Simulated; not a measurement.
## Thickness series of a TiC/SiC/Au junction

Wanted: T(E), the conductance and its decay constant for TiC/SiC/Au. The lower electrode is TiC rock salt(111), the upper one Au fcc(111); the barrier is SiC wurtzite(0001) (whole bilayers). In the first transport cell, after relaxation, the nearest pair of electrode and barrier is C–C at 2.88 Å, at a slant, too long for a bond, at the lower face and Au–Si at 2.85 Å, at a slant, at the upper one. A gap without bonds adds to the barrier. All share a net of side 3.062 Å, which strains the lower electrode by +0.0 %, the upper one by +4.1 % and the barrier by -0.9 %, against typed lattice constants near PBE's. The first steps treat the bulk electrodes alone.

Method: PBE DFT, plane waves, PAW files, in the first sound run; inputs show where later runs differ.

### Step 1. The starting structure

Symmetry: Fm-3m, No. 225, cubic system. Conventional cell: a = 4.330 Å, b = 4.330 Å, c = 4.330 Å, α = 90.00°, β = 90.00°, γ = 90.00°. Nearest to Ti lie 6 C at 2.17 Å. Nearest to C lie 6 Ti at 2.17 Å. Farther neighbours are not listed.

As a file:

```cif
data_structure
_symmetry_space_group_name_H-M 'Fm-3m'
_symmetry_Int_Tables_number 225
_cell_length_a 4.3301
_cell_length_b 4.3301
_cell_length_c 4.3301
_cell_angle_alpha 90.000
_cell_angle_beta 90.000
_cell_angle_gamma 90.000
_cell_volume 81.19
loop_
_atom_site_label
_atom_site_type_symbol
_atom_site_symmetry_multiplicity
_atom_site_Wyckoff_symbol
_atom_site_fract_x
_atom_site_fract_y
_atom_site_fract_z
_atom_site_occupancy
Ti1 Ti 4 a 0.00000 0.00000 0.00000 1
C1 C 4 b 0.00000 0.00000 0.50000 1
```

### Step 2. The strained electrode, 6 atoms, electrode TiC rock salt(111)

The electrode is held to the junction's net and relaxed along the normal; its spacing is used for the ideal lead layers.

input.yaml reads:

```yaml
crystal:
  lattice:
    - [3.062, 0.0, 0.0]
    - [-1.531, 2.6517697864, 0.0]
    - [0.0, 0.0, 7.4993896798]
  atoms:
    - { symbol: Ti, position: [0.0, 0.0, 0.0] }
    - { symbol: C, position: [0.3333333333, 0.6666666667, 0.1666666667] }
    - { symbol: Ti, position: [0.6666666667, 0.3333333333, 0.3333333333] }
    - { symbol: C, position: [0.0, 0.0, 0.5] }
    - { symbol: Ti, position: [0.3333333333, 0.6666666667, 0.6666666667] }
    - { symbol: C, position: [0.6666666667, 0.3333333333, 0.8333333333] }
kpoints:
  mp_grid: { grid: [12, 12, 4] }
scf:
  occupations: { method: fermi_dirac, width: 0.1 }
  max_iter: 150
hamiltonian:
  xc: pbe
relax:
  f_tol: 0.01
  max_steps: 40
  cell: { fix: [a, b, angles] }
```

The run is started by

```
$ dft run input.yaml --threads 4 --pin off --max-ram 12288MiB --backend cpu --events-out ev --progress --plain --runs-dir out
```

Numbers of over 12 decimals in the logs are rounded to 6 here.

The program printed:

```text
Engine: dft, aarch64-unknown-linux-gnu
Pseudopotentials: kind: paw
Pseudopotential: Ti, paw, valence charge 12, recommended cutoff 420 eV (normal), Ti.paw
Pseudopotential: C, paw, valence charge 4, recommended cutoff 420 eV (normal), C.paw
Functional definition: PBE
  parameter kappa = 0.804
  parameter beta = 0.066725
  exchange = pbe_x(kappa = kappa, mu = beta*pi^2/3)
  correlation = pbe_c(beta = beta)
Crystal: 6 atoms, lattice volume = 60.893 Å³
Basis set: ecut = 420 eV, 1213 PW (Γ), exchange–correlation on 48×48×108 points (8 copies of the dense FFT grid, shifted against one another)
Bands: 30, of which v1, the nominal top of the filled ones, is band 24 counted from 1 (23 counted from 0)
Symmetry: 36 space group operations
Space group: R-3m (ITA 166), of the structure as read, at distance tolerance 3.9e-5 Å
k-points: 69 of 576
Non-local potential: Ti, projectors of the file, l = 0: 3, l = 1: 2, l = 2: 3, l = 3: 1
Non-local potential: C, projectors of the file, l = 0: 2, l = 1: 2, l = 2: 1
PAW form: soft (Blöchl's): semilocal exchange-correlation on the pseudo side does not see the compensation charge
PAW one-centre angular grid: Ti, 590 points (default); XC on 64 Gauss nodes
PAW one-centre angular grid: C, 110 points (default); XC on 64 Gauss nodes
Initial density: superposition of atomic densities (neutral atoms: chi_scale 0, normalization atom), corrected by the library's trained network
Initial wavefunctions: pseudopotential atomic-orbital guess
Functional: x = pbe(κ = 0.804, μ = 0.219515), c = pbe(β = 0.066725)
SCF iter   1: F=—  HF=-8256.832055 eV  |F-HF|=—  |Δ(HF+E_count)|=         —  Δρ=3.69e-3  dr2=5.80e-3  ethr=1.77e-3  ⟨swp⟩=4.0  Hψ=7763  notcnv=0
preconditioner: auto → Kerker (q_TF=auto, 2.622 Å⁻¹)  [metal: Δε(μ)=0.066 eV  Ē_g=6.767 eV  σ=0.100 eV  W_gap=0.16  n_scr=24 (ndim 8)  ℏωp=23.3 eV  f_vac=0.000  D(μ)=0.86/eV (n_scr^D=2)]
SCF iter   2: F=—  HF=-8256.830900 eV  |F-HF|=—  |Δ(HF+E_count)|=   1.16e-3  Δρ=1.75e-3  dr2=8.55e-4  ethr=1.21e-5  ⟨swp⟩=2.2  Hψ=3172  notcnv=0
SCF iter   3: F=—  HF=-8256.830935 eV  |F-HF|=—  |Δ(HF+E_count)|=   3.49e-5  Δρ=9.80e-4  dr2=2.86e-4  ethr=1.78e-6  ⟨swp⟩=2.2  Hψ=2541  notcnv=0
SCF iter   4: F=—  HF=-8256.830943 eV  |F-HF|=—  |Δ(HF+E_count)|=   7.75e-6  Δρ=1.25e-4  dr2=7.42e-6  ethr=5.96e-7  ⟨swp⟩=2.3  Hψ=2593  notcnv=0
SCF iter   5: F=—  HF=-8256.830860 eV  |F-HF|=—  |Δ(HF+E_count)|=   8.28e-5  Δρ=2.35e-5  dr2=1.98e-7  ethr=1.54e-8  ⟨swp⟩=2.0  Hψ=2894  notcnv=0
SCF iter   6: F=-8256.830860 eV  HF=-8256.830860 eV  |F-HF|=9.99e-10  |Δ(HF+E_count)|=  5.75e-10  Δρ=7.30e-6  dr2=2.16e-8  ethr=2.08e-10  ⟨swp⟩=4.0  Hψ=6105  notcnv=0
SCF 1 converged in 6 iterations: F = -8256.830860 eV  dr2 = 2.16e-8
  greatest PAW one-centre occupation: 0.999 electrons in one spin orbital (limit 2), on the Ti atom at site 4 (counted from 0), in its partial waves of l = 0
relax step   1: F+E_penalty+E_count = -8256.83085981 eV  Δ(F+E_penalty+E_count) = +0.000e0 eV  max|allowed force component| = 4.953e-26 eV/Å  Δτ_max = 0.0000 Å  P = +0.525 GPa  Ω = 60.893 Å³  fix = [a, b, alpha, beta, gamma]  reactions: a +0.508, b +0.508 GPa  (6 SCF iters, dr2 threshold 1.00e-7 eV, accepted)
Crystal: 6 atoms, lattice volume = 60.982 Å³
Initial density: handed on by an earlier stage of this run
Initial wavefunctions: those handed on with the density
iter 1 solved again at ethr=2.33e-7 eV; its pass at ethr=3.10e-3 eV (dr2=1.12e-4 eV) is discarded
SCF iter   1: F=—  HF=-8256.830909 eV  |F-HF|=—  |Δ(HF+E_count)|=         —  Δρ=3.70e-4  dr2=1.02e-4  ethr=2.33e-7  ⟨swp⟩=2.0  Hψ=10238  notcnv=0
preconditioner: auto → Kerker (q_TF=auto, 2.622 Å⁻¹)  [metal: Δε(μ)=0.059 eV  Ē_g=6.778 eV  σ=0.100 eV  W_gap=0.15  n_scr=24 (ndim 8)  ℏωp=23.3 eV  f_vac=0.000  D(μ)=0.85/eV (n_scr^D=2)]
SCF iter   2: F=—  HF=-8256.830823 eV  |F-HF|=—  |Δ(HF+E_count)|=   8.62e-5  Δρ=1.25e-4  dr2=6.32e-6  ethr=2.12e-7  ⟨swp⟩=2.0  Hψ=2903  notcnv=0
SCF iter   3: F=—  HF=-8256.830822 eV  |F-HF|=—  |Δ(HF+E_count)|=   8.08e-7  Δρ=6.08e-5  dr2=1.51e-6  ethr=1.25e-9  ⟨swp⟩=4.1  Hψ=6454  notcnv=0
SCF iter   4: F=-8256.830822 eV  HF=-8256.830822 eV  |F-HF|=3.10e-8  |Δ(HF+E_count)|=   1.62e-7  Δρ=1.38e-5  dr2=8.70e-8  ethr=1.25e-9  ⟨swp⟩=4.0  Hψ=6147  notcnv=0
SCF 2 converged in 4 iterations: F = -8256.830822 eV  dr2 = 8.70e-8
relax step   2: F+E_penalty+E_count = -8256.83082230 eV  Δ(F+E_penalty+E_count) = +3.750e-5 eV  max|allowed force component| = 1.735e-26 eV/Å  Δτ_max = 0.0000 Å  P = +0.152 GPa  Ω = 60.982 Å³  energy of the carried Pulay correction = -1.518e-4 eV  fix = [a, b, alpha, beta, gamma]  reactions: a +0.302, b +0.302 GPa  (4 SCF iters, dr2 threshold 6.00e-7 eV, accepted)
Crystal: 6 atoms, lattice volume = 60.964 Å³
iter 1 solved again at ethr=1.01e-8 eV; its pass at ethr=3.10e-3 eV (dr2=4.84e-6 eV) is discarded
SCF iter   1: F=—  HF=-8256.830932 eV  |F-HF|=—  |Δ(HF+E_count)|=         —  Δρ=7.69e-5  dr2=4.43e-6  ethr=1.01e-8  ⟨swp⟩=2.0  Hψ=10230  notcnv=0
preconditioner: auto → Kerker (q_TF=auto, 2.622 Å⁻¹)  [metal: Δε(μ)=0.056 eV  Ē_g=6.783 eV  σ=0.100 eV  W_gap=0.14  n_scr=24 (ndim 8)  ℏωp=23.3 eV  f_vac=0.000  D(μ)=0.84/eV (n_scr^D=2)]
SCF iter   2: F=—  HF=-8256.830863 eV  |F-HF|=—  |Δ(HF+E_count)|=   6.90e-5  Δρ=2.17e-5  dr2=1.93e-7  ethr=9.22e-9  ⟨swp⟩=2.0  Hψ=2905  notcnv=0
SCF iter   3: F=-8256.830863 eV  HF=-8256.830863 eV  |F-HF|=5.09e-9  |Δ(HF+E_count)|=   2.71e-8  Δρ=8.98e-6  dr2=2.54e-8  ethr=1.15e-10  ⟨swp⟩=4.1  Hψ=6222  notcnv=0
SCF 3 converged in 3 iterations: F = -8256.830863 eV  dr2 = 2.54e-8
relax step   3: F+E_penalty+E_count = -8256.83086300 eV  Δ(F+E_penalty+E_count) = -4.069e-5 eV  max|allowed force component| = 1.009e-26 eV/Å  Δτ_max = 0.0000 Å  P = +0.230 GPa  Ω = 60.964 Å³  energy of the carried Pulay correction = -1.199e-4 eV  fix = [a, b, alpha, beta, gamma]  reactions: a +0.345, b +0.345 GPa  (3 SCF iters, dr2 threshold 5.53e-8 eV, accepted)
Initial wavefunctions: pseudopotential atomic-orbital guess (no wavefunctions were taken with the density)
iter 1 solved again at ethr=3.11e-8 eV; its pass at ethr=3.10e-3 eV (dr2=1.49e-5 eV) is discarded
SCF iter   1: F=—  HF=-8256.831073 eV  |F-HF|=—  |Δ(HF+E_count)|=         —  Δρ=1.24e-5  dr2=3.64e-8  ethr=3.11e-8  ⟨swp⟩=3.2  Hψ=12256  notcnv=0
preconditioner: auto → Kerker (q_TF=auto, 2.622 Å⁻¹)  [metal: Δε(μ)=0.056 eV  Ē_g=6.782 eV  σ=0.100 eV  W_gap=0.14  n_scr=24 (ndim 8)  ℏωp=23.3 eV  f_vac=0.000  D(μ)=0.85/eV (n_scr^D=2)]
SCF iter   2: F=—  HF=-8256.831004 eV  |F-HF|=—  |Δ(HF+E_count)|=   6.86e-5  Δρ=6.66e-6  dr2=9.78e-9  ethr=7.58e-11  ⟨swp⟩=2.4  Hψ=3477  notcnv=0
SCF iter   3: F=—  HF=-8256.831004 eV  |F-HF|=—  |Δ(HF+E_count)|=   5.22e-9  Δρ=2.28e-6  dr2=3.35e-9  ethr=2.04e-11  ⟨swp⟩=2.0  Hψ=3483  notcnv=0
SCF iter   4: F=—  HF=-8256.831004 eV  |F-HF|=—  |Δ(HF+E_count)|=  6.17e-10  Δρ=4.35e-7  dr2=6.05e-11  ethr=6.98e-12  ⟨swp⟩=2.0  Hψ=2835  notcnv=0
SCF iter   5: F=-8256.831004 eV  HF=-8256.831004 eV  |F-HF|=0.00e0  |Δ(HF+E_count)|=  1.64e-11  Δρ=9.75e-8  dr2=5.77e-12  ethr=1.00e-12  ⟨swp⟩=4.0  Hψ=6079  notcnv=0
SCF 4 converged in 5 iterations: F = -8256.831004 eV  dr2 = 5.77e-12
relax step   4: F+E_penalty+E_count = -8256.83100449 eV  Δ(F+E_penalty+E_count) = -1.415e-4 eV  max|allowed force component| = 2.467e-27 eV/Å  Δτ_max = 0.0000 Å  P = +0.232 GPa  Ω = 60.964 Å³  fix = [a, b, alpha, beta, gamma]  reactions: a +0.346, b +0.346 GPa  stress off target by 4.31e-3 GPa on what of the cell is left free  SCF on the basis re-selected at this cell (its energy is not comparable with the rows above)  (5 SCF iters)
basis re-selected at this cell: Δ(F+E_penalty+E_count) = -1.415e-4 eV, ΔP = +0.003 GPa vs the last step (what re-selecting the basis moved, of the pressure what is left beyond the Pulay correction that the steps carried, after the strain that the cell walked since its last selection, with what the two solves' SCF thresholds leave and, on support functions, any second-order correction that the steps lacked; it is no m [...]
SCF converged after 5 iterations
Free energy (F): -8256.831004 eV
Harris-Foulkes:  -8256.831004 eV  (|F-HF|=0.00e0)
Internal energy: -8256.801707 eV  (E = F + TS)
E sigma→0 (E₀):  -8256.816356 eV
Entropy (-TS):   -0.029297 eV (-4.883 meV/atom)
Fermi energy:    14.701900 eV
--- Per-component energies (eV) ---
  E_band       = -332.972387
  E_kinetic    = 1086.965403
  E_local      = -2326.647321  (includes V_loc(G=0)·N_el)
  E_nonlocal   = 95.876219
  E_hartree    = 944.391367
  E_xc         = -442.252246
  E_vxc        = -552.292131  (∫ρ·V_xc dr)
  E_paw        = -3435.707672  (= ΣΔE_a)
  E_vpaw       = -525.657776  (= ΣTr[D̂ρ^β])
  E_aug_tail   = 0.000452  (compensation charges beyond the density's cutoff)
  E_ewald      = -4179.427908
  E_smearing   = -0.029297  (= −TS)
  E_closure    = -0.000000  (closes the sum)
  Σ components = -8256.831004   (vs F -8256.831004, Δ=0.00e0)
--- Forces (eV/Å), atoms counted from 1 ---
  atom   1  Ti     0.00000000     0.00000000     0.00000000
  atom   2  C      0.00000000     0.00000000     0.00000000
  atom   3  Ti     0.00000000     0.00000000     0.00000000
  atom   4  C      0.00000000     0.00000000     0.00000000
  atom   5  Ti     0.00000000     0.00000000     0.00000000
  atom   6  C     -0.00000000    -0.00000000    -0.00000000
  max |Σ_I F_I| component: 3.14e-27 eV/Å
--- Stress (GPa, compression-positive) ---
        0.346089       0.000000      -0.000000
       -0.000000       0.346089       0.000000
       -0.000000       0.000000       0.004314
  P = ⅓ Tr σ = 0.2322 GPa (2.322 kbar)
--- Relaxed structure (3 steps of the walk, 3 accepted, 1 SCFs on fresh bases) ---
  F+E_penalty+E_count = -8256.83100449 eV   max|allowed force component| = 2.467e-27 eV/Å   (the final SCF, on the basis selected at the relaxed cell)
  cell:  # Å, volume = 60.9636 Å³
    - [3.062000, 0, 0]
    - [-1.531000, 2.651770, 0]
    - [0, 0, 7.508098]
  atoms:
    - { symbol: Ti, position: [0, 0, 0] }
    - { symbol: C, position: [0.333333, 0.666667, 0.166667] }
    - { symbol: Ti, position: [0.666667, 0.333333, 0.333333] }
    - { symbol: C, position: [0, 0, 0.500000] }
    - { symbol: Ti, position: [0.333333, 0.666667, 0.666667] }
    - { symbol: C, position: [0.666667, 0.333333, 0.833333] }
```

Elapsed: 6.6 s, on 4 threads of Arm Neoverse V1, shared host; peak memory 0.43 GiB; 23 s of CPU time.

The steps of the relaxation:

```csv
step,energy less that of the first step (eV),largest force component (eV/Å),pressure (GPa),volume (Å³)
1,0.0000,0.0000,0.52,60.89
2,0.0000,0.0000,0.15,60.98
3,0.0000,0.0000,0.23,60.96
4*,-0.0001,0.0000,0.23,60.96
```

Relaxation steps marked * repeat the geometry before them on a plane-wave basis chosen anew for their cell, so energy and pressure can jump there.

Forces are held to the 36 operations that the run works with; a distortion that breaks them can't arise in this run.

```csv
cell as run,before,after,change
a (Å),3.062,3.062,+0.0 %
b (Å),3.062,3.062,+0.0 %
c (Å),7.499,7.508,+0.1 %
volume (Å³/atom),10.15,10.16,+0.1 %
```

Final coordinates:

```xyz
6
Lattice="3.0620 0.0000 0.0000 -1.5310 2.6518 0.0000 0.0000 0.0000 7.5081" Properties=species:S:1:pos:R:3 pbc="T T T"
Ti    0.0000    0.0000    0.0000
C     0.0000    1.7678    1.2513
Ti    1.5310    0.8839    2.5027
C     0.0000    0.0000    3.7540
Ti    0.0000    1.7678    5.0054
C     1.5310    0.8839    6.2567
```

This step gave:

```yaml
free_energy: -8256.8310 eV
fermi_energy: 14.70 eV
pressure: 0.2322 GPa
```

### Step 3. Layer spacing of the electrode, 3 atoms, electrode Au fcc(111)

System of this step: Au. It takes space group R-3m (No. 166, trigonal). Conventional cell: a = 3.062 Å, b = 3.062 Å, c = 6.999 Å, α = 90.00°, β = 90.00°, γ = 120.00°. Nearest to Au lie 12 Au at 2.93 to 3.06 Å.

The electrode is held to the junction's net and relaxed along the normal; its spacing is used for the ideal lead layers.

input.yaml, the sections that differ from step 2:

```yaml
crystal:
  lattice:
    - [3.062, 0.0, 0.0]
    - [-1.531, 2.6517697864, 0.0]
    - [0.0, 0.0, 6.9988269964]
  atoms:
    - { symbol: Au, position: [0.0, 0.0, 0.0] }
    - { symbol: Au, position: [0.3333333333, 0.6666666667, 0.3333333333] }
    - { symbol: Au, position: [0.6666666667, 0.3333333333, 0.6666666667] }
# kpoints, scf, hamiltonian, relax: as in step 2
```

The program printed:

```text
[...]
Crystal: 3 atoms, lattice volume = 56.829 Å³
Basis set: ecut = 420 eV, 1115 PW (Γ), exchange–correlation on 48×48×96 points (8 copies of the dense FFT grid, shifted against one another)
Bands: 35, of which v1, the nominal top of the filled ones, is band 29 counted from 1 (28 counted from 0)
Symmetry: 36 space group operations
[...]
k-points: 69 of 576
[...]
SCF iter   1: F=—  HF=-39447.925057 eV  |F-HF|=—  |Δ(HF+E_count)|=         —  Δρ=1.46e-3  dr2=2.76e-4  ethr=1.77e-3  ⟨swp⟩=5.7  Hψ=8301  notcnv=0  defer=16
[...]
SCF iter   6: F=-39447.927380 eV  HF=-39447.927380 eV  |F-HF|=5.09e-10  |Δ(HF+E_count)|=   5.62e-9  Δρ=1.15e-6  dr2=4.60e-10  ethr=2.56e-11  ⟨swp⟩=1.4  Hψ=6210  notcnv=0
SCF 1 converged in 6 iterations: F = -39447.927380 eV  dr2 = 4.60e-10
[...]
relax step   1: F+E_penalty+E_count = -39447.92737955 eV  Δ(F+E_penalty+E_count) = +0.000e0 eV  max|allowed force component| = 1.551e-26 eV/Å  Δτ_max = 0.0000 Å  P = -5.759 GPa  Ω = 56.829 Å³  fix = [a, b, alpha, beta, gamma]  reactions: a -6.038, b -6.038 GPa  (6 SCF iters, dr2 threshold 1.00e-7 eV, accepted)
Crystal: 3 atoms, lattice volume = 54.294 Å³
Basis set: ecut = 420 eV, 1043 PW (Γ), exchange–correlation on 48×48×96 points (8 copies of the dense FFT grid, shifted against one another)
[...]
SCF iter   5: F=-39447.946775 eV  HF=-39447.946775 eV  |F-HF|=3.35e-8  |Δ(HF+E_count)|=   7.79e-7  Δρ=1.59e-5  dr2=1.54e-7  ethr=5.26e-10  ⟨swp⟩=4.0  Hψ=7758  notcnv=0
SCF 2 converged in 5 iterations: F = -39447.946775 eV  dr2 = 1.54e-7
relax step   2: F+E_penalty+E_count = -39447.94677540 eV  Δ(F+E_penalty+E_count) = -1.940e-2 eV  max|allowed force component| = 5.011e-28 eV/Å  Δτ_max = 0.0000 Å  P = +0.681 GPa  Ω = 54.294 Å³  energy of the carried Pulay correction = +8.009e-4 eV  fix = [a, b, alpha, beta, gamma]  reactions: a -0.776, b -0.776 GPa  (5 SCF iters, dr2 threshold 3.00e-7 eV, accepted)
Crystal: 3 atoms, lattice volume = 55.330 Å³
Basis set: ecut = 420 eV, 1103 PW (Γ), exchange–correlation on 48×48×96 points (8 copies of the dense FFT grid, shifted against one another)
[...]
SCF iter   1: F=—  HF=-39447.956203 eV  |F-HF|=—  |Δ(HF+E_count)|=         —  Δρ=1.85e-3  dr2=1.29e-3  ethr=1.45e-6  ⟨swp⟩=2.0  Hψ=12059  notcnv=0
eigensolver tolerance schedule calibrated: the retry pair's looser diagonalisation under-reported the residual by θ = 0.36 (0.11/decade); ethr = c·dr2/N_el runs at the constant in force after the calibration composes with the one it found (an armed cap, an earlier calibration), c = 8.8e-2
[...]
SCF iter   2: F=—  HF=-39447.955954 eV  |F-HF|=—  |Δ(HF+E_count)|=   2.49e-4  Δρ=9.81e-4  dr2=3.09e-4  ethr=1.45e-6  ⟨swp⟩=2.4  Hψ=3481  notcnv=0
[...]
SCF iter   4: F=-39447.955902 eV  HF=-39447.955902 eV  |F-HF|=1.22e-7  |Δ(HF+E_count)|=   5.11e-6  Δρ=2.99e-5  dr2=2.16e-7  ethr=4.62e-10  ⟨swp⟩=3.0  Hψ=9976  notcnv=0
SCF 3 converged in 4 iterations: F = -39447.955902 eV  dr2 = 2.16e-7
relax step   3: F+E_penalty+E_count = -39447.95590221 eV  Δ(F+E_penalty+E_count) = -9.127e-3 eV  max|allowed force component| = 2.290e-26 eV/Å  Δτ_max = 0.0000 Å  P = -2.282 GPa  Ω = 55.330 Å³  energy of the carried Pulay correction = +4.694e-4 eV  fix = [a, b, alpha, beta, gamma]  reactions: a -3.150, b -3.150 GPa  (4 SCF iters, dr2 threshold 3.00e-7 eV, accepted)
[...]
relax step   4: F+E_penalty+E_count = -39447.95619598 eV  Δ(F+E_penalty+E_count) = -2.938e-4 eV  max|allowed force component| = 8.647e-27 eV/Å  Δτ_max = 0.0000 Å  P = -1.920 GPa  Ω = 55.194 Å³  energy of the carried Pulay correction = +5.127e-4 eV  fix = [a, b, alpha, beta, gamma]  reactions: a -2.859, b -2.859 GPa  (3 SCF iters, dr2 threshold 3.00e-7 eV, accepted)
[...]
SCF iter   5: F=-39447.955659 eV  HF=-39447.955659 eV  |F-HF|=7.28e-12  |Δ(HF+E_count)|=  1.60e-10  Δρ=1.38e-7  dr2=1.09e-11  ethr=1.00e-12  ⟨swp⟩=5.0  Hψ=9791  notcnv=0
SCF 5 converged in 5 iterations: F = -39447.955659 eV  dr2 = 1.09e-11
relax step   5: F+E_penalty+E_count = -39447.95565902 eV  Δ(F+E_penalty+E_count) = +5.370e-4 eV  max|allowed force component| = 6.141e-29 eV/Å  Δτ_max = 0.0000 Å  P = -1.917 GPa  Ω = 55.194 Å³  fix = [a, b, alpha, beta, gamma]  reactions: a -2.855, b -2.855 GPa  stress off target by 3.99e-2 GPa on what of the cell is left free  SCF on the basis re-selected at this cell (its energy is not comparable with the rows above)  (5 SCF iters)
basis re-selected at this cell: Δ(F+E_penalty+E_count) = +5.370e-4 eV, ΔP = +0.004 GPa vs the last step (what re-selecting the basis moved, of the pressure what is left beyond the Pulay correction that the steps carried, after the strain that the cell walked since its last selection, with what the two solves' SCF thresholds leave and, on support functions, any second-order correction that the steps lacked; it is no m [...]
SCF converged after 5 iterations
Free energy (F): -39447.955659 eV
[...]
Internal energy: -39447.932566 eV  (E = F + TS)
E sigma→0 (E₀):  -39447.944113 eV
Entropy (-TS):   -0.023093 eV (-7.698 meV/atom)
Fermi energy:    18.579228 eV
[...]
--- Stress (GPa, compression-positive) ---
       -2.855034      -0.000000       0.000000
       -0.000000      -2.855034      -0.000000
        0.000000      -0.000000      -0.039907
  P = ⅓ Tr σ = -1.9167 GPa (-19.167 kbar)
--- Relaxed structure (4 steps of the walk, 4 accepted, 1 SCFs on fresh bases) ---
[...]
cell:  # Å, volume = 55.1940 Å³
    - [3.062000, 0, 0]
    - [-1.531000, 2.651770, 0]
    - [0, 0, 6.797527]
  atoms:
    - { symbol: Au, position: [0, 0, 0] }
    - { symbol: Au, position: [0.333333, 0.666667, 0.333333] }
    - { symbol: Au, position: [0.666667, 0.333333, 0.666667] }
```

Elapsed: 6.2 s, on 4 threads; peak memory 0.41 GiB.

The steps of the relaxation:

```csv
step,energy less that of the first step (eV),largest force component (eV/Å),pressure (GPa),volume (Å³)
1,0.0000,0.0000,-5.76,56.83
2,-0.0194,0.0000,0.68,54.29
3,-0.0285,0.0000,-2.28,55.33
4,-0.0288,0.0000,-1.92,55.19
5*,-0.0283,0.0000,-1.92,55.19
```

Relaxation steps marked * repeat the geometry before them on a plane-wave basis chosen anew for their cell, so energy and pressure can jump there.

Forces are held to the 36 operations that the run works with; a distortion that breaks them can't arise in this run.

```csv
"conventional cell, symmetrised",before,after,change
a (Å),3.062,3.062,+0.0 %
b (Å),3.062,3.062,+0.0 %
c (Å),6.999,6.798,-2.9 %
volume (Å³/atom),18.94,18.40,-2.9 %
```

Final coordinates:

```
Au
1.0
     3.06200    0.00000    0.00000
    -1.53100    2.65177    0.00000
     0.00000    0.00000    6.79753
Au
3
Cartesian
  0.0000 0.0000 0.0000
  0.0000 1.7678 2.2658
  1.5310 0.8839 4.5317
```

Numbers from this step:

| Item | Value |
| --- | --- |
| free energy | -39447.9557 eV |
| Fermi energy | 18.58 eV |
| pressure | -1.917 GPa |

(Continued in part 2 of 6.)

[Logs are printed without paths, hosts, clocks, repeated set-up lines and the standing remarks that a program may print on its own settings, such as how far it seeks lower states.]

[Hosts, paths, dates, database ids (printed as entryN), source tags and the programs' standing remarks are cut or masked in the printed files.]
